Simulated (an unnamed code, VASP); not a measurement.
**Pt in VASP and in the unnamed code**

File INCAR:

```
SYSTEM = Pt
ALGO = Normal
DIPOL = 0.5 0.5 0.326
EDIFF = 1E-6
ENCUT = 520
GGA = PE
IDIPOL = 3
ISIF = 2
ISMEAR = 0
IVDW = 12
LASPH = .True.
LCHARG = .True.
LDIPOL = .True.
LELF = .True.
LREAL = .False.
LVACPOTAV = .True.
LVHAR = .True.
LWAVE = .False.
NBANDS = 28
NELM = 60
PREC = Accurate
SIGMA = 0.1
```

Contents of KPOINTS:

```
k-points
0
Gamma
  15 15 1
  0 0 0
```

POSCAR

```
Pt
1.0
    2.7746870094      0.0000000000      0.0000000000
    1.3873435047      2.4029494377      0.0000000000
    0.0000000000      0.0000000000     28.7965673689
Pt
4
Direct
    0.0000000000      0.0000000000      0.2083581672
    0.3333333333      0.3333333333      0.2870315184
    0.6666666667      0.6666666667      0.3657048695
    0.0000000000      0.0000000000      0.4443782207
```

Input for the unnamed code:

```yaml
crystal:
  lattice:
    - [2.7746870094, 0.0, 0.0]
    - [1.3873435047, 2.4029494377, 0.0]
    - [0.0, 0.0, 28.7965673689]
  atoms:
    - { symbol: Pt, position: [0.0, 0.0, 0.2083581672] }
    - { symbol: Pt, position: [0.3333333333, 0.3333333333, 0.2870315184] }
    - { symbol: Pt, position: [0.6666666667, 0.6666666667, 0.3657048695] }
    - { symbol: Pt, position: [0.0, 0.0, 0.4443782207] }
scf:
  occupations: { method: gaussian, width: 0.1 }
output:
  forces: true
  stress: false
  write_density: true
  write_potential: true
  elf: true
  volumetric_format: npy
hamiltonian:
  xc: pbe
  dispersion: d3bj
efield:
  axis: 3
  dipole_correction: true
kpoints:
  mp_grid: { grid: [15, 15, 1] }
```

Alike in both runs: task single point; functional PBE; dispersion D3(BJ); k mesh 15 × 15 × 1; occupations gaussian, width 0.1 eV; no spin polarisation.

```csv
,VASP,unnamed code
version,VASP 6.6.1,unnamed code
potentials or method,"VASP PAW PBE potentials, release 64 (Pt)","scalar-relativistic, plane waves, PAW"
plane-wave cutoff (eV),520,420
valence electrons in the cell,40,72
```

|  | VASP | unnamed code | unnamed code less VASP |
| --- | --- | --- | --- |
| gap on the k mesh at the Fermi level (eV) | none | none | - |
| rms of the force components (eV/Å) | 0.165 | 0.172 | +0.0067 |
| dispersion energy (meV/atom) | -577.5 | -577.5 | -0.07 |

Atom by atom the forces differ by 0.009 eV/Å (rms over components). A gap of «none» marks a metal or a gap that the smearing closes. The two sets of potentials don't hold the same shells in valence. The unnamed code warned: «xc_potential_rough_in_thin_density».

Spin-orbit coupling is left out, which matters for the levels of Pt.

Run times:

|  | VASP | unnamed code |
| --- | --- | --- |
| wall time | not given | 3.1 s |
| run on | 1 core | 8 threads |
| processor | Intel Xeon 6975P-C | Intel Xeon Platinum 8488C (Sapphire Rapids) |
| launch command | `mpirun -np 1 vasp_std > vasp.out` | `dft run input.yaml --threads 8 --pin off --max-ram 20480MiB --backend cpu --events-out ev --progress --plain --runs-dir out` |

Each run was timed once on a shared host, so it is rough. A time includes anything else that the run computed. The unnamed code was a development build. These times show the scale of the cost.
